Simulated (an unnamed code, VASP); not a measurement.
# Cross-check of SiC (F-43m) between VASP and the unnamed code

One calculation is typed for both programs; each brings its own data sets. How far apart do they land? Of the first pair: The cell is taken from a series of runs on this material, whose earlier steps may have relaxed, scaled, displaced or heated it; both programs get it as it stands.

Method: plane waves, with VASP 6.6.1 beside it; r2SCAN, in the unnamed code.

### 1. Set-up

The cell holds 64 atoms: 32 Si and 32 C. Its edges and angles: a = 8.713 Å, b = 8.713 Å, c = 8.713 Å, α = 90.0°, β = 90.0°, γ = 90.0°.

### 2. VASP: single point, r2SCAN, pair 1

A single point takes one fixed geometry, so differences don't come from the geometry; what else differs is listed under the comparison.

Lines of VASP's logs that name or quote its potential files are left out.

INCAR

```
SYSTEM = SiC
PREC = Accurate
ENCUT = 580
EDIFF = 1E-06
NELM = 120
ISMEAR = -1
SIGMA = 0.01
LREAL = Auto
ALGO = Normal
METAGGA = R2SCAN
LASPH = .TRUE.
NBANDS = 176
LORBIT = 11
LWAVE = .FALSE.
LCHARG = .FALSE.
ISIF = 2
ISYM = 2
GGA_COMPAT = .FALSE.
EFERMI = MIDGAP
LMIXTAU = .TRUE.
NCORE = 2
```

POSCAR

```
SiC
1.0
    8.7131849710      0.0000000000      0.0000000000
    0.0000000000      0.0000000000     -8.7131849710
    0.0000000000      8.7131849710      0.0000000000
Si C
32 32
Direct
    0.0000000000      0.0000000000      0.0000000000
    0.0000000000      0.2500000000      0.2500000000
    0.2500000000      0.0000000000      0.2500000000
    0.2500000000      0.2500000000      0.0000000000
    0.0000000000      0.0000000000      0.5000000000
    0.0000000000      0.2500000000      0.7500000000
    0.2500000000      0.0000000000      0.7500000000
    0.2500000000      0.2500000000      0.5000000000
    0.0000000000      0.5000000000      0.0000000000
    0.0000000000      0.7500000000      0.2500000000
    0.2500000000      0.5000000000      0.2500000000
    0.2500000000      0.7500000000      0.0000000000
    0.0000000000      0.5000000000      0.5000000000
    0.0000000000      0.7500000000      0.7500000000
    0.2500000000      0.5000000000      0.7500000000
    0.2500000000      0.7500000000      0.5000000000
    0.5000000000      0.0000000000      0.0000000000
    0.5000000000      0.2500000000      0.2500000000
    0.7500000000      0.0000000000      0.2500000000
    0.7500000000      0.2500000000      0.0000000000
    0.5000000000      0.0000000000      0.5000000000
    0.5000000000      0.2500000000      0.7500000000
    0.7500000000      0.0000000000      0.7500000000
    0.7500000000      0.2500000000      0.5000000000
    0.5000000000      0.5000000000      0.0000000000
    0.5000000000      0.7500000000      0.2500000000
    0.7500000000      0.5000000000      0.2500000000
    0.7500000000      0.7500000000      0.0000000000
    0.5000000000      0.5000000000      0.5000000000
    0.5000000000      0.7500000000      0.7500000000
    0.7500000000      0.5000000000      0.7500000000
    0.7500000000      0.7500000000      0.5000000000
    0.1250000000      0.1250000000      0.3750000000
    0.1250000000      0.3750000000      0.1250000000
    0.3750000000      0.1250000000      0.1250000000
    0.3750000000      0.3750000000      0.3750000000
    0.1250000000      0.1250000000      0.8750000000
    0.1250000000      0.3750000000      0.6250000000
    0.3750000000      0.1250000000      0.6250000000
    0.3750000000      0.3750000000      0.8750000000
    0.1250000000      0.6250000000      0.3750000000
    0.1250000000      0.8750000000      0.1250000000
    0.3750000000      0.6250000000      0.1250000000
    0.3750000000      0.8750000000      0.3750000000
    0.1250000000      0.6250000000      0.8750000000
    0.1250000000      0.8750000000      0.6250000000
    0.3750000000      0.6250000000      0.6250000000
    0.3750000000      0.8750000000      0.8750000000
    0.6250000000      0.1250000000      0.3750000000
    0.6250000000      0.3750000000      0.1250000000
    0.8750000000      0.1250000000      0.1250000000
    0.8750000000      0.3750000000      0.3750000000
    0.6250000000      0.1250000000      0.8750000000
    0.6250000000      0.3750000000      0.6250000000
    0.8750000000      0.1250000000      0.6250000000
    0.8750000000      0.3750000000      0.8750000000
    0.6250000000      0.6250000000      0.3750000000
    0.6250000000      0.8750000000      0.1250000000
    0.8750000000      0.6250000000      0.1250000000
    0.8750000000      0.8750000000      0.3750000000
    0.6250000000      0.6250000000      0.8750000000
    0.6250000000      0.8750000000      0.6250000000
    0.8750000000      0.6250000000      0.6250000000
    0.8750000000      0.8750000000      0.8750000000
```

KPOINTS

```
Points of the shifted mesh
1
Reciprocal
 0.2500000000  0.2500000000  0.2500000000 1
```

Potentials, in the order of the species: Si and C (PBE family, release 64).

Launch:

```console
mpirun -np 8 vasp_std
```

Numbers of over 12 decimals in the logs are rounded to 6 here.

Log:

```text
[banner, memory and clock lines left out]
running    8 mpi-ranks, on    1 nodes
[...]
|                                                                             |
|               ----> ADVICE to this user running VASP <----                  |
|                                                                             |
|     You enforced a specific xc type in the INCAR file but a different       |
|     [... a line on the potential file left out ...]
|     I HOPE YOU KNOW WHAT YOU ARE DOING!                                     |
|                                                                             |

 LDA part: xc-table for (None), standard interpolation
 POSCAR, INCAR and KPOINTS ok, starting setup
[...]
entering main loop
       N       E                     dE             d eps       ncg     rms          rms(c)
DAV:   1     0.701193258285E+03    0.70119E+03   -0.12868E+05   352   0.149E+03
DAV:   2    -0.619089430004E+03   -0.13203E+04   -0.12350E+04   432   0.251E+02
DAV:   3    -0.712393087663E+03   -0.93304E+02   -0.92289E+02   432   0.618E+01
DAV:   4    -0.714418741096E+03   -0.20257E+01   -0.20169E+01   424   0.999E+00
[...]
DAV:  22    -0.618492869707E+03   -0.76290E-05   -0.39144E-06   344   0.615E-03    0.275E-03
DAV:  23    -0.618492870818E+03   -0.11113E-05   -0.10235E-06   224   0.390E-03    0.698E-04
DAV:  24    -0.618492871046E+03   -0.22801E-06   -0.21320E-07   224   0.165E-03
   1 F= -.61849287E+03 E0= -.61849287E+03  d E =0.000000E+00
```

OUTCAR, selected parts (step 2):

```text
  Total       -1.4093544     -1.4093544     -1.4093544      0.0000000     -0.0000000      0.0000000
  in kB       -3.4135008     -3.4135008     -3.4135008      0.0000000     -0.0000000      0.0000000
  external PRESSURE =      -3.4135008 kB  Pullay stress =       0.0000000 kB

 POSITION                                       TOTAL-FORCE (eV/Angst)
 -----------------------------------------------------------------------------------
      0.00000      0.00000      0.00000        -0.000000     -0.000000      0.000000
      0.00000      2.17830     -2.17830        -0.000000     -0.000000      0.000000
      2.17830      2.17830      0.00000        -0.000000     -0.000000      0.000000
      2.17830      0.00000     -2.17830        -0.000000     -0.000000      0.000000
      0.00000      4.35659      0.00000        -0.000000     -0.000000      0.000000
      0.00000      6.53489     -2.17830        -0.000000     -0.000000      0.000000
      2.17830      6.53489      0.00000        -0.000000     -0.000000      0.000000
      2.17830      4.35659     -2.17830        -0.000000     -0.000000      0.000000
      0.00000      0.00000     -4.35659        -0.000000     -0.000000      0.000000
      0.00000      2.17830     -6.53489        -0.000000     -0.000000      0.000000
      2.17830      2.17830     -4.35659        -0.000000     -0.000000      0.000000
      2.17830      0.00000     -6.53489        -0.000000     -0.000000      0.000000
      0.00000      4.35659     -4.35659        -0.000000     -0.000000      0.000000
      0.00000      6.53489     -6.53489        -0.000000     -0.000000      0.000000
[...]
-----------------------------------------------------------------------------------
    total drift:                                0.000000      0.000000     -0.000000

  FREE ENERGIE OF THE ION-ELECTRON SYSTEM (eV)
  ---------------------------------------------------
  free  energy   TOTEN  =      -618.4928710459 eV

  energy  without entropy=     -618.4928710459  energy(sigma->0) =     -618.49287105

[... 1 further part left out ...]
```

The run ends at a pressure of -0.34 GPa.

### 3. The unnamed code: single point, r2SCAN, pair 1

The unnamed code runs on its PAW soft_1 files.

The same cell, functional, mesh and smearing now go to the unnamed code.

input.yaml

```yaml
crystal:
  lattice:
    - [8.713184971, 0.0, 0.0]
    - [0.0, 0.0, -8.713184971]
    - [0.0, 8.713184971, 0.0]
  atoms:
    - { symbol: Si, position: [0.0, 0.0, 0.0] }
    - { symbol: Si, position: [0.0, 0.25, 0.25] }
    - { symbol: Si, position: [0.25, 0.0, 0.25] }
    - { symbol: Si, position: [0.25, 0.25, 0.0] }
    - { symbol: C, position: [0.125, 0.125, 0.375] }
    - { symbol: C, position: [0.125, 0.375, 0.125] }
    - { symbol: C, position: [0.375, 0.125, 0.125] }
    - { symbol: C, position: [0.375, 0.375, 0.375] }
    - { symbol: Si, position: [0.0, 0.0, 0.5] }
    - { symbol: Si, position: [0.0, 0.25, 0.75] }
    - { symbol: Si, position: [0.25, 0.0, 0.75] }
    - { symbol: Si, position: [0.25, 0.25, 0.5] }
    - { symbol: C, position: [0.125, 0.125, 0.875] }
    - { symbol: C, position: [0.125, 0.375, 0.625] }
    - { symbol: C, position: [0.375, 0.125, 0.625] }
    - { symbol: C, position: [0.375, 0.375, 0.875] }
    - { symbol: Si, position: [0.0, 0.5, 0.0] }
    - { symbol: Si, position: [0.0, 0.75, 0.25] }
    - { symbol: Si, position: [0.25, 0.5, 0.25] }
    - { symbol: Si, position: [0.25, 0.75, 0.0] }
    - { symbol: C, position: [0.125, 0.625, 0.375] }
    - { symbol: C, position: [0.125, 0.875, 0.125] }
    - { symbol: C, position: [0.375, 0.625, 0.125] }
    - { symbol: C, position: [0.375, 0.875, 0.375] }
    - { symbol: Si, position: [0.0, 0.5, 0.5] }
    - { symbol: Si, position: [0.0, 0.75, 0.75] }
    - { symbol: Si, position: [0.25, 0.5, 0.75] }
    - { symbol: Si, position: [0.25, 0.75, 0.5] }
    - { symbol: C, position: [0.125, 0.625, 0.875] }
    - { symbol: C, position: [0.125, 0.875, 0.625] }
    - { symbol: C, position: [0.375, 0.625, 0.625] }
    - { symbol: C, position: [0.375, 0.875, 0.875] }
    - { symbol: Si, position: [0.5, 0.0, 0.0] }
    - { symbol: Si, position: [0.5, 0.25, 0.25] }
    - { symbol: Si, position: [0.75, 0.0, 0.25] }
    - { symbol: Si, position: [0.75, 0.25, 0.0] }
    - { symbol: C, position: [0.625, 0.125, 0.375] }
    - { symbol: C, position: [0.625, 0.375, 0.125] }
    - { symbol: C, position: [0.875, 0.125, 0.125] }
    - { symbol: C, position: [0.875, 0.375, 0.375] }
    - { symbol: Si, position: [0.5, 0.0, 0.5] }
    - { symbol: Si, position: [0.5, 0.25, 0.75] }
    - { symbol: Si, position: [0.75, 0.0, 0.75] }
    - { symbol: Si, position: [0.75, 0.25, 0.5] }
    - { symbol: C, position: [0.625, 0.125, 0.875] }
    - { symbol: C, position: [0.625, 0.375, 0.625] }
    - { symbol: C, position: [0.875, 0.125, 0.625] }
    - { symbol: C, position: [0.875, 0.375, 0.875] }
    - { symbol: Si, position: [0.5, 0.5, 0.0] }
    - { symbol: Si, position: [0.5, 0.75, 0.25] }
    - { symbol: Si, position: [0.75, 0.5, 0.25] }
    - { symbol: Si, position: [0.75, 0.75, 0.0] }
    - { symbol: C, position: [0.625, 0.625, 0.375] }
    - { symbol: C, position: [0.625, 0.875, 0.125] }
    - { symbol: C, position: [0.875, 0.625, 0.125] }
    - { symbol: C, position: [0.875, 0.875, 0.375] }
    - { symbol: Si, position: [0.5, 0.5, 0.5] }
    - { symbol: Si, position: [0.5, 0.75, 0.75] }
    - { symbol: Si, position: [0.75, 0.5, 0.75] }
    - { symbol: Si, position: [0.75, 0.75, 0.5] }
    - { symbol: C, position: [0.625, 0.625, 0.875] }
    - { symbol: C, position: [0.625, 0.875, 0.625] }
    - { symbol: C, position: [0.875, 0.625, 0.625] }
    - { symbol: C, position: [0.875, 0.875, 0.875] }
basis:
  ecutwfc: 500
  xc_grid: 2
hamiltonian:
  xc: r2scan
  pseudopotentials: { kind: paw, paw: { folder: soft_1 } }
kpoints:
  mp_grid: { grid: [1, 1, 1], shift: [0.25, 0.25, 0.25] }
scf:
  occupations: { method: fermi_dirac, width: 0.01 }
  max_iter: 80
```

Launch:

```console
dft run input.yaml --threads 4 --pin off --max-ram 7536MiB --backend cpu --events-out ev --progress --plain --runs-dir out
```

Log:

```text
Engine: dft, aarch64-unknown-linux-gnu
Pseudopotentials: kind: paw
Pseudopotential: Si, paw, valence charge 4, recommended cutoff 500 eV (meta_gga), soft_1/Si.paw
Pseudopotential: C, paw, valence charge 4, recommended cutoff 500 eV (meta_gga), soft_1/C.paw
Functional definition: r2SCAN
  parameter k0 = 0.174
  parameter k1 = 0.065
  parameter a1 = 4.9479
  exchange = r2scan_x(k0 = k0, k1 = k1, a1 = a1)
  correlation = r2scan_c
Crystal: 64 atoms, lattice volume = 661.501 Å³
Basis set: ecut = 500 eV, 16831 PW (Γ), exchange–correlation on 128×128×128 points (8 copies of the dense FFT grid, shifted against one another)
Bands: 192, of which v1, the nominal top of the filled ones, is band 128 counted from 1 (127 counted from 0)
Symmetry: 192 space group operations
k-points: 1
Non-local potential: Si, projectors of the file, l = 0: 2, l = 1: 2, l = 2: 1
Non-local potential: C, projectors of the file, l = 0: 2, l = 1: 2, l = 2: 1
PAW form: soft (Blöchl's): semilocal exchange-correlation on the pseudo side does not see the compensation charge
PAW frozen core: Si, regenerated for the run's functional (the file was generated under x = pbe(κ = 0.804, μ = 0.219515), c = pbe(β = 0.066725))
PAW frozen core: C, regenerated for the run's functional (the file was generated under x = pbe(κ = 0.804, μ = 0.219515), c = pbe(β = 0.066725))
PAW one-centre angular grid: Si, 302 points (default); XC on 160 Gauss nodes
PAW one-centre angular grid: C, 302 points (default); XC on 219 of its mesh's 2255 points in the sphere
Initial density: superposition of atomic densities (chi_scale 0.1, normalization cell, long waves kept (reshape's long-wave potential 0.00 eV rms))
Initial wavefunctions: pseudopotential atomic-orbital guess
Functional: x = r2scan, c = r2scan; τ floored in thin density (d = 2e-4 eV/Å³)
SCF iter   1: F=—  HF=-28557.593522 eV  |F-HF|=—  |Δ(HF+E_count)|=         —  Δρ=1.33e-1  dr2=1.45e2  dr2_τ=1.66e1  ethr=3.10e-3  ⟨swp⟩=6.0  Hψ=884  notcnv=0  defer=22
preconditioner: auto → Resta (q_TF=auto, 2.329 Å⁻¹)  ε∞=3.9  [insulator: Δε(μ)=4.282 eV  Ē_g=13.567 eV  σ=0.010 eV  W_gap=1.00  n_scr=146 (ndim 8)  ℏωp=23.1 eV  f_vac=0.000  D(μ)=0.00/eV (n_scr^D=0)  ε∞_Penn≈3.9]
SCF iter   2: F=—  HF=-28521.348546 eV  |F-HF|=—  |Δ(HF+E_count)|=    3.62e1  Δρ=4.97e-2  dr2=1.54e1  dr2_τ=1.62e0  ethr=3.10e-3  ⟨swp⟩=4.0  Hψ=457  notcnv=0  defer=58
SCF iter   3: F=—  HF=-28522.245619 eV  |F-HF|=—  |Δ(HF+E_count)|=   8.97e-1  Δρ=1.88e-2  dr2=1.53e0  dr2_τ=5.24e-2  ethr=3.10e-3  ⟨swp⟩=3.0  Hψ=264  notcnv=0  defer=14
automatic band count: iteration 3 solves 148 bands in place of 192: the levels show a gap, and the empty bands left out lie too high to hold charge; the band table lists the bands solved (type scf.n_extra_bands for more)
SCF iter   4: F=—  HF=-28522.546005 eV  |F-HF|=—  |Δ(HF+E_count)|=   3.00e-1  Δρ=1.62e-3  dr2=1.07e-2  dr2_τ=1.28e-3  ethr=5.97e-4  ⟨swp⟩=3.0  Hψ=268  notcnv=0  defer=14
SCF iter   5: F=—  HF=-28522.548316 eV  |F-HF|=—  |Δ(HF+E_count)|=   2.31e-3  Δρ=2.80e-4  dr2=5.18e-4  dr2_τ=2.03e-5  ethr=4.18e-6  ⟨swp⟩=2.0  Hψ=268  notcnv=0  defer=14
SCF iter   6: F=—  HF=-28522.549147 eV  |F-HF|=—  |Δ(HF+E_count)|=   8.31e-4  Δρ=5.38e-5  dr2=1.41e-5  dr2_τ=6.68e-7  ethr=2.02e-7  ⟨swp⟩=3.0  Hψ=350  notcnv=0  defer=14
SCF iter   7: F=-28522.549150 eV  HF=-28522.549150 eV  |F-HF|=2.98e-8  |Δ(HF+E_count)|=   3.32e-6  Δρ=6.07e-6  dr2=1.86e-7  dr2_τ=8.58e-9  ethr=2.58e-10  ⟨swp⟩=3.0  Hψ=408  notcnv=0
SCF 1 converged in 7 iterations: F = -28522.549150 eV  dr2 = 1.86e-7
  greatest PAW one-centre occupation: 0.659 electrons in one spin orbital (limit 2), on the C atom at site 63 (counted from 0), in its partial waves of l = 0
SCF converged after 7 iterations
Free energy (F): -28522.549150 eV
Harris-Foulkes:  -28522.549150 eV  (|F-HF|=2.98e-8)
Internal energy: -28522.549150 eV  (E = F + TS)
E sigma→0 (E₀):  -28522.549150 eV
Fermi energy:    10.592532 eV
--- Per-component energies (eV) ---
  E_band       = 817.098341
  E_kinetic    = 4281.473290
  E_local      = -3039.266126  (includes V_loc(G=0)·N_el)
  E_nonlocal   = 1407.065788
  E_hartree    = 1031.681288
  E_xc         = -3246.521151
  E_vxc        = -3770.346583  (∫ρ·V_xc dr)
  E_paw        = -19837.718890  (= ΣΔE_a)
  E_vpaw       = -300.403708  (= ΣTr[D̂ρ^β])
  E_aug_tail   = 0.000463  (compensation charges beyond the density's cutoff)
  E_vtau       = 175.206379  (kinetic-family band-sum trace: ∫τ·v_τ [+ j·A + Jᵃ·Aᵃ] dr)
  E_ewald      = -9116.025189
  E_core_change = -3.238623  (= ΣΔE_core)
  E_smearing   = -0.000000  (= −TS)
  E_closure    = -0.000000  (closes the sum)
  Σ components = -28522.549150   (vs F -28522.549150, Δ=0.00e0)
```

Elapsed: 6 s, on 4 threads of Arm Neoverse V1, shared host; peak memory 1.2 GiB.

### 4. Side by side

Known differences besides the potentials themselves: VASP keeps PBE cores, the unnamed code makes them for the functional; the cutoff is 500 eV in the unnamed code and 580 eV in VASP (PREC = Accurate, projectors in real space). Total energies have different zeros and are not compared.

Both answers:

```
              quantity  unnamed  VASP  difference
gap on the k mesh (eV)   2.865  2.871      -0.006
```

A gap on the mesh is an upper bound, since the band edges may lie between its points.

### 5. The unnamed code: relaxation, r2SCAN

The two programs are compared at the cell with which this relaxation starts, whose forces are those of its first step. This pair takes another composition, Si32C31, with 63 atoms.

The structure compared here is the start of the unnamed-code relaxation; VASP solves that cell, so the two are compared at the walk's first step.

Changes to input.yaml since step 3:

```diff
@@ -2,5 +2,5 @@
   lattice:
-    - [8.713184971, 0.0, 0.0]
-    - [0.0, 0.0, -8.713184971]
-    - [0.0, 8.713184971, 0.0]
+    - [8.71318497, 0.0, 0.0]
+    - [0.0, 0.0, -8.71318497]
+    - [0.0, 8.71318497, 0.0]
   atoms:
@@ -13,3 +13,2 @@
     - { symbol: C, position: [0.375, 0.125, 0.125] }
-    - { symbol: C, position: [0.375, 0.375, 0.375] }
     - { symbol: Si, position: [0.0, 0.0, 0.5] }
@@ -70,2 +69,9 @@
     - { symbol: C, position: [0.875, 0.875, 0.875] }
+  host:
+    repeats: [2, 2, 2]
+    atoms:
+      - { symbol: Si, position: [0.0, 0.0, 0.0] }
+      - { symbol: Si, position: [0.0, 0.5, 0.5] }
+      # ... 6 more atoms of the perfect host
+total_charge: 2
 basis:
@@ -79,3 +85,18 @@
 scf:
-  occupations: { method: fermi_dirac, width: 0.01 }
+  occupations: { method: fixed }
   max_iter: 80
+output:
+  forces: true
+  charged_corrections:
+    epsilon: 7.06
+    static_epsilon: 10.43
+    defect_position: [0.375, 0.375, 0.375]
+relax:
+  f_tol: 0.02
+  max_steps: 80
+  random_displacement: { amplitude: 0.05, seed: 3982 }
+checkpoint:
+  write: "../qp2.relax.run"
+  compress: false
+  write_wavefunctions: true
+  write_every: 100000
```

Atom lines that are left out differ too.

Log:

```text
[...]
Crystal: 63 atoms, lattice volume = 661.501 Å³
Basis set: ecut = 500 eV, 16831 PW (Γ), exchange–correlation on 128×128×128 points (8 copies of the dense FFT grid, shifted against one another)
Bands: 188, of which v1, the nominal top of the filled ones, is band 125 counted from 1 (124 counted from 0)
Symmetry: 1 space group operations
k-points: 1
[...]
SCF iter   1: F=—  HF=-28324.518328 eV  |F-HF|=—  |Δ(HF+E_count)|=         —  Δρ=1.36e-1  dr2=1.59e2  dr2_τ=1.65e1  ethr=3.10e-3  ⟨swp⟩=5.0  Hψ=654  notcnv=0  defer=61
[...]
- { symbol: C, position: [0.374243, 0.375109, 0.874421] }
[...]
- { symbol: C, position: [0.125091, 0.624525, 0.375869] }
[...]
- { symbol: Si, position: [0.508798, 0.509643, 0.508846] }
    - { symbol: Si, position: [0.500745, 0.751086, 0.750283] }
    - { symbol: Si, position: [0.750233, 0.501611, 0.750295] }
    - { symbol: Si, position: [0.750227, 0.751093, 0.500810] }
    - { symbol: C, position: [0.624056, 0.624916, 0.874261] }
    - { symbol: C, position: [0.624065, 0.875070, 0.624126] }
    - { symbol: C, position: [0.874198, 0.624928, 0.624126] }
    - { symbol: C, position: [0.874167, 0.875032, 0.874240] }
```

The job ended after 62 s (4 threads of Arm Neoverse V1, shared host; peak memory 1.3 GiB).

[end of part 1 of 2]

[Lines on the potential files, build, host, timing and source positions are cut from VASP's logs without a mark.]

[Logs are printed without paths, hosts, clocks, repeated set-up lines and the standing remarks that a program may print on its own settings, such as how far it seeks lower states.]

[Hosts, paths, dates, database ids (printed as entryN), source tags and the programs' standing remarks are cut or masked in the printed files.]

[VASP runs that did not converge can be left out without a line of their own.]
